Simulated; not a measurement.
The calculation used DFT PBE, scalar-relativistic, plane waves, PAW. All cells share a 420 eV cutoff and Γ-centred k meshes spaced at most about 0.3 Å⁻¹ (about 0.25 or finer for metals, 2π included). No spin polarisation in the final relaxations.

These are static total energies at zero pressure. All come from trial cells, and lower structures may exist.

**Question.** These unrelaxed guesses for In2GaN3 are each relaxed within their symmetry. Order them by the energy at which they end, lowest first.
A.

```
In Ga N
1.0
    -1.80873    1.80873    7.67380
     1.80873   -1.80873    7.67380
     1.80873    1.80873   -7.67380
In Ga N
2 1 3
Direct
  0.66667 0.66667 0.00000
  0.33333 0.33333 0.00000
  0.00000 0.00000 0.00000
  0.75000 0.25000 0.50000
  0.41667 0.91667 0.50000
  0.08333 0.58333 0.50000
```

B.

```
In Ga N
1.0
     3.63120    0.00000    0.00000
    -1.81560    3.14472    0.00000
     0.00000    0.00000   17.58799
In Ga N
4 2 6
Direct
  0.66667 0.33333 0.50016
  0.66667 0.33333 0.83349
  0.33333 0.66667 0.00016
  0.33333 0.66667 0.33349
  0.66667 0.33333 0.16683
  0.33333 0.66667 0.66683
  0.66667 0.33333 0.29317
  0.66667 0.33333 0.62651
  0.66667 0.33333 0.95984
  0.33333 0.66667 0.12651
  0.33333 0.66667 0.45984
  0.33333 0.66667 0.79317
```

C.

```
In Ga N
1.0
    -1.80873    1.80873    7.67380
     1.80873   -1.80873    7.67380
     1.80873    1.80873   -7.67380
In Ga N
2 1 3
Direct
  0.83333 0.83333 0.00000
  0.16667 0.16667 0.00000
  0.50000 0.50000 0.00000
  0.00000 0.00000 0.00000
  0.33333 0.33333 0.00000
  0.66667 0.66667 0.00000
```

**Answer.** A (ends in I-4m2, 0 meV/atom), B (ends in P6_3mc, 15 meV/atom), C (ends in I4/mmm, 0.32 eV/atom).

Cells relaxed within their symmetry can be saddle points. Some types were kept out of the candidates beforehand, so the set may lack a known form.

Time and hardware: 3 of the runs behind this (PBE cell relaxation; inputs of 6 to 12 atoms) took 2.1 to 4.3 min of wall time each, on one thread of Arm Neoverse V2. Launch command: `dft run input.yaml --threads 1 --pin off --max-ram 2560MiB --backend cpu --events-out ev --progress --plain --runs-dir out`. The hosts were shared, and the program was a development build.
